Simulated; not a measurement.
**Te3As2: a short molecular-dynamics run**

Aim: set Te3As2 (a distorted structure, 10 atoms, not relaxed) in motion for 40 steps of 0.5 fs under a Nosé-Hoover thermostat at 300 K, and see how temperature, energy and positions respond.

Program: an electronic-structure code. Level of theory: DFT PBE, plane waves, PAW, scalar-relativistic, no spin polarisation. These are calculated values, not measurements.

**1. The starting structure**

The cell holds 10 atoms (As4Te6): a = 3.950 Å, b = 7.281 Å, c = 9.673 Å, α = 85.73°, β = 90.15°, γ = 105.57°.

Structure file:

```cif
data_structure
_symmetry_space_group_name_H-M 'P 1'
_symmetry_Int_Tables_number 1
_cell_length_a 3.9504
_cell_length_b 7.2810
_cell_length_c 9.6728
_cell_angle_alpha 85.730
_cell_angle_beta 90.146
_cell_angle_gamma 105.573
_cell_volume 267.21
loop_
_atom_site_label
_atom_site_type_symbol
_atom_site_fract_x
_atom_site_fract_y
_atom_site_fract_z
_atom_site_occupancy
As1 As 0.58364 0.23110 0.55685 1
As2 As 0.38541 0.78418 0.45372 1
As3 As 0.19305 0.41287 0.85110 1
As4 As 0.78272 0.58770 0.14712 1
Te1 Te 0.03742 0.08900 0.70692 1
Te2 Te 0.93430 0.92531 0.29337 1
Te3 Te 0.75840 0.54188 0.65792 1
Te4 Te 0.18205 0.42172 0.34310 1
Te5 Te 0.38150 0.75227 0.95227 1
Te6 Te 0.59172 0.24048 0.04967 1
```

**2. Dynamics**

File input.yaml:

```yaml
crystal:
  lattice:
    - [0.005749, 3.950366, 0.005527]
    - [7.010765, -1.964919, 0.038141]
    - [0.796986, -0.012308, -9.639865]
  atoms:
    - { symbol: As, position: [0.58364, 0.231101, 0.556849] }
    - { symbol: As, position: [0.385407, 0.784181, 0.453725] }
    - { symbol: As, position: [0.193047, 0.412868, 0.851103] }
    - { symbol: As, position: [0.782719, 0.5877, 0.14712] }
    - { symbol: Te, position: [0.037425, 0.088995, 0.706916] }
    - { symbol: Te, position: [0.934304, 0.925308, 0.29337] }
    - { symbol: Te, position: [0.758405, 0.541879, 0.657923] }
    - { symbol: Te, position: [0.182053, 0.421717, 0.343103] }
    - { symbol: Te, position: [0.381499, 0.752267, 0.952265] }
    - { symbol: Te, position: [0.591719, 0.240484, 0.049674] }
kpoints:
  mp_grid: { grid: [4, 2, 2] }
magnetization:
  spin_polarized: false
scf:
  occupations: { method: fermi_dirac, width: 0.05 }
hamiltonian:
  pseudopotentials: { kind: paw }
  xc: pbe
basis:
  ecutwfc: 420
md:
  timestep: 0.5
  n_steps: 40
  ensemble: nvt_nose_hoover
  temperature: 300.0
  initial_velocities: maxwell_boltzmann
  seed: 273195
```

Run with:

```console
> dft run input.yaml --threads 2 --pin off --max-ram 2560MiB --backend cpu --events-out ev --progress --plain --runs-dir out
```

Output:

```text
Warning: md: disabling space-group detection — thermal motion breaks the input geometry's symmetry, so no spatial operation reduces the k-mesh or symmetrises the density; time reversal is kept, so that k and −k are solved as one point where they differ and the mesh holds both, and exact exchange and, on two spinor components, a DFT+U term hold to it where the run has them: on two components no moment then forms, and a state that bears one, which a typed moment (crystal.atoms[].spin; refused beside efield: under a hybrid functional) reaches, can lie lower, under hf by electronvolts; crystal.symmetry.detect: false (a key that needs symmetry detection or time reversal refuses this as the deck is read) with time_reversal: false beside it drops time reversal too
Warning: RAYON_NUM_THREADS=2 ignored (pool sized by the plan → 2); use --threads N
Engine: dft, aarch64-unknown-linux-gnu
Pseudopotentials: kind: paw
Pseudopotential: As, paw, valence charge 15, recommended cutoff 420 eV (normal), As.paw
Pseudopotential: Te, paw, valence charge 16, recommended cutoff 420 eV (normal), Te.paw
Functional definition: PBE
  parameter kappa = 0.804
  parameter beta = 0.06672455060314922
  exchange = pbe_x(kappa = kappa, mu = beta*pi^2/3)
  correlation = pbe_c(beta = beta)
Crystal: 10 atoms, lattice volume = 267.214 Å³
Basis set: ecut = 420 eV, 5225 PW (Γ), exchange–correlation on 54×100×144 points (8 copies of the dense FFT grid, shifted against one another)
Bands: 94, of which v1, the nominal top of the filled ones, is band 78 counted from 1 (77 counted from 0)
Symmetry: 1 space group operations
k-points: 12 of 16 (time reversal used)
Non-local potential: As, projectors of the file, l = 0: 2, l = 1: 2, l = 2: 3, l = 3: 1
Non-local potential: Te, projectors of the file, l = 0: 2, l = 1: 2, l = 2: 2, l = 3: 2
PAW form: soft (Blöchl's): semilocal exchange-correlation on the pseudo side does not see the compensation charge
PAW one-centre angular grid: As, 590 points (default); XC on 64 Gauss nodes
PAW one-centre angular grid: Te, 590 points (default); XC on 64 Gauss nodes
Initial density: superposition of atomic densities (neutral atoms: chi_scale 0, normalization atom), corrected by the library's trained network
Initial wavefunctions: pseudopotential atomic-orbital guess
Functional: x = pbe(κ = 0.804, μ = 0.2195149727645171), c = pbe(β = 0.06672455060314922)
SCF iter   1: F=—  HF=-61303.112266 eV  |F-HF|=—  |Δ(HF+E_count)|=         —  Δρ=2.16e-3  dr2=2.30e-2  ethr=1.77e-3  ⟨swp⟩=6.2  Hψ=4314  notcnv=0  defer=19
preconditioner: auto → Resta (q_TF=auto, 2.494 Å⁻¹)  ε∞=4.5  [insulator: Δε(μ)=0.421 eV  Ē_g=9.086 eV  σ=0.050 eV  W_gap=0.97  n_scr=66 (ndim 8)  ℏωp=17.0 eV  f_vac=0.013  D(μ)=0.13/eV (n_scr^D=0)  ε∞_Penn≈4.5]
SCF iter   2: F=—  HF=-61303.106694 eV  |F-HF|=—  |Δ(HF+E_count)|=   5.57e-3  Δρ=1.16e-3  dr2=5.18e-3  ethr=1.47e-5  ⟨swp⟩=2.0  Hψ=2018  notcnv=0  defer=34
SCF iter   3: F=—  HF=-61303.106926 eV  |F-HF|=—  |Δ(HF+E_count)|=   2.32e-4  Δρ=4.99e-4  dr2=1.53e-3  ethr=3.32e-6  ⟨swp⟩=2.8  Hψ=1780  notcnv=0  defer=34
SCF iter   4: F=—  HF=-61303.106949 eV  |F-HF|=—  |Δ(HF+E_count)|=   2.28e-5  Δρ=1.75e-4  dr2=1.45e-4  ethr=9.79e-7  ⟨swp⟩=2.0  Hψ=1208  notcnv=0  defer=34
SCF iter   5: F=—  HF=-61303.106966 eV  |F-HF|=—  |Δ(HF+E_count)|=   1.71e-5  Δρ=6.70e-5  dr2=2.18e-5  ethr=9.29e-8  ⟨swp⟩=2.0  Hψ=1642  notcnv=0  defer=34
SCF iter   6: F=—  HF=-61303.106960 eV  |F-HF|=—  |Δ(HF+E_count)|=   6.30e-6  Δρ=2.84e-5  dr2=4.45e-6  ethr=1.40e-8  ⟨swp⟩=2.0  Hψ=1642  notcnv=0  defer=34
SCF iter   7: F=—  HF=-61303.107031 eV  |F-HF|=—  |Δ(HF+E_count)|=   7.15e-5  Δρ=1.19e-5  dr2=1.41e-6  ethr=2.85e-9  ⟨swp⟩=2.0  Hψ=1642  notcnv=0  defer=34
SCF iter   8: F=—  HF=-61303.107031 eV  |F-HF|=—  |Δ(HF+E_count)|=   1.73e-7  Δρ=4.31e-6  dr2=1.06e-7  ethr=9.04e-10  ⟨swp⟩=2.0  Hψ=1241  notcnv=0  defer=34
SCF iter   9: F=—  HF=-61303.107031 eV  |F-HF|=—  |Δ(HF+E_count)|=   4.93e-8  Δρ=1.70e-6  dr2=1.62e-8  ethr=6.81e-11  ⟨swp⟩=2.0  Hψ=1642  notcnv=0  defer=34
SCF iter  10: F=-61303.107031 eV  HF=-61303.107031 eV  |F-HF|=1.19e-9  |Δ(HF+E_count)|=   5.85e-9  Δρ=7.31e-7  dr2=2.67e-9  ethr=6.41e-12  ⟨swp⟩=4.0  Hψ=3625  notcnv=0
SCF 1 converged in 10 iterations: F = -61303.107031 eV  dr2 = 2.67e-9
md step     0: t =     0.00 fs  T =   300.0 K  F+E_penalty+E_count = -61303.10703129 eV  E_kin = 0.349002 eV  conserved = -61302.75802929 eV  (10 SCF iters)
[... from here on, the SCF cycles and remarks between the steps are left out, and one step in 2 is shown ...]
md step     1: t =     0.50 fs  T =   303.2 K  F+E_penalty+E_count = -61303.11076978 eV  E_kin = 0.352740 eV  conserved = -61302.75802984 eV  (5 SCF iters)
md step     3: t =     1.50 fs  T =   310.5 K  F+E_penalty+E_count = -61303.11929091 eV  E_kin = 0.361259 eV  conserved = -61302.75803109 eV  (5 SCF iters)
md step     5: t =     2.50 fs  T =   319.0 K  F+E_penalty+E_count = -61303.12913815 eV  E_kin = 0.371101 eV  conserved = -61302.75803247 eV  (2 SCF iters)
md step     7: t =     3.50 fs  T =   328.5 K  F+E_penalty+E_count = -61303.14022459 eV  E_kin = 0.382178 eV  conserved = -61302.75803392 eV  (2 SCF iters)
md step     9: t =     4.50 fs  T =   339.0 K  F+E_penalty+E_count = -61303.15245573 eV  E_kin = 0.394391 eV  conserved = -61302.75803550 eV  (2 SCF iters)
md step    11: t =     5.50 fs  T =   350.4 K  F+E_penalty+E_count = -61303.16573075 eV  E_kin = 0.407638 eV  conserved = -61302.75803715 eV  (3 SCF iters)
md step    13: t =     6.50 fs  T =   362.6 K  F+E_penalty+E_count = -61303.17994380 eV  E_kin = 0.421807 eV  conserved = -61302.75803878 eV  (2 SCF iters)
md step    15: t =     7.50 fs  T =   375.5 K  F+E_penalty+E_count = -61303.19498535 eV  E_kin = 0.436786 eV  conserved = -61302.75804048 eV  (2 SCF iters)
md step    17: t =     8.50 fs  T =   388.9 K  F+E_penalty+E_count = -61303.21074349 eV  E_kin = 0.452456 eV  conserved = -61302.75804228 eV  (2 SCF iters)
md step    19: t =     9.50 fs  T =   402.9 K  F+E_penalty+E_count = -61303.22710523 eV  E_kin = 0.468700 eV  conserved = -61302.75804397 eV  (2 SCF iters)
md step    21: t =    10.50 fs  T =   417.2 K  F+E_penalty+E_count = -61303.24395767 eV  E_kin = 0.485397 eV  conserved = -61302.75804567 eV  (3 SCF iters)
md step    23: t =    11.50 fs  T =   431.9 K  F+E_penalty+E_count = -61303.26118921 eV  E_kin = 0.502429 eV  conserved = -61302.75804740 eV  (2 SCF iters)
md step    25: t =    12.50 fs  T =   446.7 K  F+E_penalty+E_count = -61303.27869055 eV  E_kin = 0.519678 eV  conserved = -61302.75804904 eV  (2 SCF iters)
md step    27: t =    13.50 fs  T =   461.6 K  F+E_penalty+E_count = -61303.29635565 eV  E_kin = 0.537032 eV  conserved = -61302.75805047 eV  (3 SCF iters)
md step    29: t =    14.50 fs  T =   476.5 K  F+E_penalty+E_count = -61303.31408263 eV  E_kin = 0.554377 eV  conserved = -61302.75805199 eV  (2 SCF iters)
md step    31: t =    15.50 fs  T =   491.4 K  F+E_penalty+E_count = -61303.33177439 eV  E_kin = 0.571609 eV  conserved = -61302.75805336 eV  (3 SCF iters)
md step    33: t =    16.50 fs  T =   506.0 K  F+E_penalty+E_count = -61303.34933934 eV  E_kin = 0.588625 eV  conserved = -61302.75805456 eV  (2 SCF iters)
md step    35: t =    17.50 fs  T =   520.3 K  F+E_penalty+E_count = -61303.36669179 eV  E_kin = 0.605330 eV  conserved = -61302.75805574 eV  (2 SCF iters)
md step    37: t =    18.50 fs  T =   534.4 K  F+E_penalty+E_count = -61303.38375239 eV  E_kin = 0.621633 eV  conserved = -61302.75805683 eV  (2 SCF iters)
md step    39: t =    19.50 fs  T =   548.0 K  F+E_penalty+E_count = -61303.40044838 eV  E_kin = 0.637453 eV  conserved = -61302.75805769 eV  (3 SCF iters)
md step    40: t =    20.00 fs  T =   554.6 K  F+E_penalty+E_count = -61303.40863874 eV  E_kin = 0.645157 eV  conserved = -61302.75805810 eV  (6 SCF iters)
SCF converged after 6 iterations
Free energy (F): -61303.408639 eV
Harris-Foulkes:  -61303.408639 eV  (|F-HF|=2.18e-11)
Internal energy: -61303.407501 eV  (E = F + TS)
E sigma→0 (E₀):  -61303.408070 eV
Entropy (-TS):   -0.001138 eV (-0.114 meV/atom)
Fermi energy:    10.475555 eV
--- Per-component energies (eV) ---
  E_band       = -2381.639425
  E_kinetic    = 1498.879393
  E_local      = -14395.326482  (includes V_loc(G=0)·N_el)
  E_nonlocal   = -4544.733158
  E_hartree    = 8674.678385
  E_xc         = -1066.436358
  E_vxc        = -946.489454  (∫ρ·V_xc dr)
  E_paw        = -35309.725649  (= ΣΔE_a)
  E_vpaw       = -1343.325575  (= ΣTr[D̂ρ^β])
  E_aug_tail   = -0.001093  (compensation charges beyond the density's cutoff)
  E_ewald      = -16160.742539
  E_smearing   = -0.001138  (= −TS)
  E_closure    = -0.000000  (closes the sum)
  Σ components = -61303.408639   (vs F -61303.408639, Δ=0.00e0)
--- Forces (eV/Å), atoms counted from 1 ---
  atom   1  As    -0.42998018     0.29775666     0.54794103
  atom   2  As    -0.73220506    -0.22005029    -0.66694519
  atom   3  As    -0.60980893     0.14812960    -0.61962553
  atom   4  As    -0.15674872    -0.10858765     0.79866416
  atom   5  Te    -1.35512434    -0.32373542    -0.28859605
  atom   6  Te     1.21907413     0.21609511     0.58891556
  atom   7  Te     1.05441342    -0.05072729    -0.02841019
  atom   8  Te     0.37048925     0.27164103     0.05061269
  atom   9  Te     0.61841712    -0.21337513    -0.97569702
  atom  10  Te     0.02147171    -0.01714637     0.59314393
  max |Σ_I F_I| component: 3.38e-6 eV/Å
--- MD trajectory: 40 steps, t = 0.0 → 20.0 fs ---
  final state: T = 554.6 K   F+E_penalty+E_count = -61303.40863874 eV   E_kin = 0.645157 eV
  conserved energy: peak-to-peak 2.880e-5 eV (2.880e-6 eV/atom) over 20.0 fs
```

It took 3.6 min on 2 threads of Arm Neoverse V2, shared host; peak memory 0.83 GiB.

**3. Frames and traces**

One step in 2; energies are changes from step 0; msd is the mean square displacement from the start, the centre of mass held:

| time (fs) | T (K) | potential energy change (meV/atom) | conserved energy change (meV/atom) | msd Te (Å²) | msd As (Å²) |
| --- | --- | --- | --- | --- | --- |
| 0.0 | 300 | 0.0 | 0.00 | 0.000 | 0.000 |
| 1.0 | 307 | -0.8 | 0.00 | 0.000 | 0.000 |
| 2.0 | 315 | -1.7 | 0.00 | 0.000 | 0.000 |
| 3.0 | 324 | -2.8 | 0.00 | 0.000 | 0.000 |
| 4.0 | 334 | -3.9 | 0.00 | 0.000 | 0.000 |
| 5.0 | 345 | -5.2 | 0.00 | 0.000 | 0.000 |
| 6.0 | 356 | -6.6 | 0.00 | 0.000 | 0.000 |
| 7.0 | 369 | -8.0 | 0.00 | 0.000 | 0.000 |
| 8.0 | 382 | -9.6 | 0.00 | 0.000 | 0.000 |
| 9.0 | 396 | -11.2 | 0.00 | 0.001 | 0.001 |
| 10.0 | 410 | -12.8 | 0.00 | 0.001 | 0.001 |
| 11.0 | 425 | -14.6 | 0.00 | 0.001 | 0.001 |
| 12.0 | 439 | -16.3 | 0.00 | 0.001 | 0.001 |
| 13.0 | 454 | -18.0 | 0.00 | 0.001 | 0.001 |
| 14.0 | 469 | -19.8 | 0.00 | 0.002 | 0.001 |
| 15.0 | 484 | -21.6 | 0.00 | 0.002 | 0.002 |
| 16.0 | 499 | -23.4 | 0.00 | 0.002 | 0.002 |
| 17.0 | 513 | -25.1 | 0.00 | 0.002 | 0.002 |
| 18.0 | 527 | -26.8 | 0.00 | 0.003 | 0.002 |
| 19.0 | 541 | -28.5 | 0.00 | 0.003 | 0.003 |
| 20.0 | 555 | -30.2 | 0.00 | 0.003 | 0.003 |

time (fs), T (K) and a bar:
```
      0.0        300 
      1.0        307 #
      1.5        311 #
      2.5        319 ##
      3.5        329 ###
      4.5        339 #####
      5.0        345 #####
      6.0        356 #######
      7.0        369 ########
      8.0        382 ##########
      8.5        389 ##########
      9.5        403 ############
     10.5        417 ##############
     11.5        432 ################
     12.0        439 ################
     13.0        454 ##################
     14.0        469 ####################
     15.0        484 ######################
     15.5        491 #######################
     16.5        506 ########################
     17.5        520 ##########################
     18.5        534 ############################
     19.0        541 ############################
     20.0        555 ##############################
```

**4. Positions and forces**

Extended XYZ, with forces in eV/Å:

```xyz
10
Lattice="0.006 3.950 0.006 7.011 -1.965 0.038 0.797 -0.012 -9.640" Properties=species:S:1:pos:R:3:forces:R:3 pbc="T T T" time_fs=2.5 T=319 dE=-0.0221
As    2.068    1.842   -5.352   -1.112    0.446    1.741
As    5.860   -0.025   -4.338   -0.729   -0.307   -0.302
As    3.577   -0.067   -8.188   -0.487    0.036   -0.827
As    4.245    1.937   -1.398    0.062   -0.069    0.413
Te    1.185   -0.037   -6.815   -2.031   -0.534   -0.932
Te    6.719    1.872   -2.791    0.967    0.333    0.371
Te    4.333    1.919   -6.321    2.238   -0.122   -0.500
Te    3.234   -0.112   -3.287    0.584    0.313    0.112
Te    6.038    0.018   -9.143    0.750   -0.234   -0.834
Te    1.725    1.870   -0.465   -0.243    0.137    0.759
10
Lattice="0.006 3.950 0.006 7.011 -1.965 0.038 0.797 -0.012 -9.640" Properties=species:S:1:pos:R:3:forces:R:3 pbc="T T T" time_fs=5.0 T=345 dE=-0.0519
As    2.068    1.840   -5.346   -1.042    0.437    1.612
As    5.859   -0.025   -4.335   -0.742   -0.305   -0.370
As    3.580   -0.074   -8.190   -0.511    0.053   -0.820
As    4.247    1.939   -1.403    0.016   -0.077    0.479
Te    1.182   -0.038   -6.820   -1.964   -0.517   -0.859
Te    6.713    1.874   -2.794    1.021    0.327    0.416
Te    4.339    1.915   -6.324    2.115   -0.114   -0.442
Te    3.236   -0.111   -3.284    0.560    0.310    0.106
Te    6.040    0.019   -9.138    0.746   -0.229   -0.865
Te    1.721    1.876   -0.463   -0.199    0.115    0.743
10
Lattice="0.006 3.950 0.006 7.011 -1.965 0.038 0.797 -0.012 -9.640" Properties=species:S:1:pos:R:3:forces:R:3 pbc="T T T" time_fs=7.5 T=375 dE=-0.0880
As    2.067    1.839   -5.339   -0.955    0.423    1.463
As    5.856   -0.027   -4.332   -0.751   -0.299   -0.434
As    3.582   -0.082   -8.192   -0.534    0.069   -0.804
As    4.250    1.940   -1.409   -0.026   -0.084    0.542
Te    1.178   -0.040   -6.826   -1.885   -0.494   -0.779
Te    6.707    1.877   -2.796    1.070    0.317    0.457
Te    4.346    1.911   -6.328    1.967   -0.105   -0.377
Te    3.239   -0.109   -3.281    0.534    0.306    0.099
Te    6.044    0.019   -9.134    0.737   -0.226   -0.893
Te    1.717    1.881   -0.460   -0.156    0.094    0.724
10
Lattice="0.006 3.950 0.006 7.011 -1.965 0.038 0.797 -0.012 -9.640" Properties=species:S:1:pos:R:3:forces:R:3 pbc="T T T" time_fs=10.0 T=410 dE=-0.1284
As    2.065    1.838   -5.331   -0.857    0.404    1.297
As    5.853   -0.028   -4.329   -0.757   -0.290   -0.493
As    3.584   -0.089   -8.195   -0.555    0.086   -0.780
As    4.253    1.942   -1.414   -0.063   -0.091    0.602
Te    1.173   -0.042   -6.831   -1.795   -0.466   -0.690
Te    6.701    1.880   -2.799    1.114    0.304    0.494
Te    4.355    1.907   -6.332    1.801   -0.096   -0.307
Te    3.242   -0.107   -3.277    0.506    0.301    0.091
Te    6.047    0.020   -9.130    0.723   -0.222   -0.917
Te    1.712    1.887   -0.457   -0.116    0.072    0.702
10
Lattice="0.006 3.950 0.006 7.011 -1.965 0.038 0.797 -0.012 -9.640" Properties=species:S:1:pos:R:3:forces:R:3 pbc="T T T" time_fs=12.5 T=447 dE=-0.1717
As    2.062    1.837   -5.322   -0.751    0.381    1.119
As    5.850   -0.030   -4.327   -0.758   -0.277   -0.546
As    3.586   -0.097   -8.198   -0.574    0.102   -0.749
As    4.256    1.943   -1.418   -0.096   -0.097    0.659
Te    1.167   -0.044   -6.838   -1.695   -0.434   -0.596
Te    6.696    1.883   -2.801    1.151    0.287    0.525
Te    4.364    1.903   -6.335    1.622   -0.087   -0.236
Te    3.246   -0.105   -3.274    0.475    0.295    0.082
Te    6.051    0.020   -9.126    0.705   -0.219   -0.937
Te    1.708    1.893   -0.454   -0.078    0.050    0.678
10
Lattice="0.006 3.950 0.006 7.011 -1.965 0.038 0.797 -0.012 -9.640" Properties=species:S:1:pos:R:3:forces:R:3 pbc="T T T" time_fs=15.0 T=484 dE=-0.2159
As    2.059    1.836   -5.312   -0.643    0.355    0.933
As    5.846   -0.031   -4.325   -0.755   -0.261   -0.593
As    3.587   -0.104   -8.202   -0.590    0.117   -0.711
As    4.258    1.945   -1.422   -0.122   -0.102    0.710
Te    1.160   -0.046   -6.844   -1.587   -0.399   -0.496
Te    6.692    1.886   -2.803    1.181    0.266    0.552
Te    4.373    1.899   -6.340    1.435   -0.076   -0.165
Te    3.250   -0.103   -3.271    0.442    0.288    0.072
Te    6.055    0.021   -9.123    0.681   -0.217   -0.954
Te    1.704    1.898   -0.451   -0.042    0.028    0.652
10
Lattice="0.006 3.950 0.006 7.011 -1.965 0.038 0.797 -0.012 -9.640" Properties=species:S:1:pos:R:3:forces:R:3 pbc="T T T" time_fs=17.5 T=520 dE=-0.2597
As    2.055    1.836   -5.302   -0.535    0.327    0.741
As    5.841   -0.033   -4.323   -0.746   -0.242   -0.634
As    3.588   -0.111   -8.207   -0.602    0.133   -0.668
As    4.261    1.946   -1.426   -0.143   -0.105    0.757
Te    1.153   -0.049   -6.850   -1.473   -0.362   -0.393
Te    6.688    1.890   -2.805    1.204    0.242    0.573
Te    4.384    1.894   -6.344    1.244   -0.064   -0.095
Te    3.254   -0.100   -3.267    0.407    0.280    0.062
Te    6.060    0.021   -9.120    0.652   -0.215   -0.967
Te    1.699    1.904   -0.447   -0.009    0.006    0.623
10
Lattice="0.006 3.950 0.006 7.011 -1.965 0.038 0.797 -0.012 -9.640" Properties=species:S:1:pos:R:3:forces:R:3 pbc="T T T" time_fs=20.0 T=555 dE=-0.3016
As    2.051    1.836   -5.291   -0.430    0.298    0.548
As    5.836   -0.036   -4.322   -0.732   -0.220   -0.667
As    3.588   -0.118   -8.212   -0.610    0.148   -0.620
As    4.263    1.947   -1.429   -0.157   -0.109    0.799
Te    1.144   -0.052   -6.857   -1.355   -0.324   -0.289
Te    6.684    1.893   -2.806    1.219    0.216    0.589
Te    4.395    1.890   -6.348    1.054   -0.051   -0.028
Te    3.258   -0.098   -3.264    0.370    0.272    0.051
Te    6.064    0.021   -9.117    0.618   -0.213   -0.976
Te    1.695    1.910   -0.443    0.021   -0.017    0.593
```

**5. Results**

```
                              quantity                          value
                                length             40 steps of 0.5 fs
      temperature, first and last step                  300 and 555 K
              temperature, second half  mean 483 K, from 410 to 555 K
         potential energy, second half    -22 meV/atom from the start
largest change of the conserved energy                  0.00 meV/atom
 mean square displacement, second half          Te 0.002, As 0.002 Å²
```

What this shows: Against a set 300 K the second half averages 483 K, going from 410 to 555 K over that half; the potential energy of that half lies 22 meV/atom under the start, so the atoms have moved to lower-lying arrangements, and the energy set free heats the cell. The conserved energy strays from its start by at most 0.00 meV/atom, under 0.1 % of the mean kinetic energy, which is good for a step of 0.5 fs. The farthest move is 0.08 Å, against a mean nearest distance of 2.6 Å at the start: no atom has changed site so far. Averages from a run of 20 fs with 10 atoms are rough. The k-mesh is coarse for this cell.
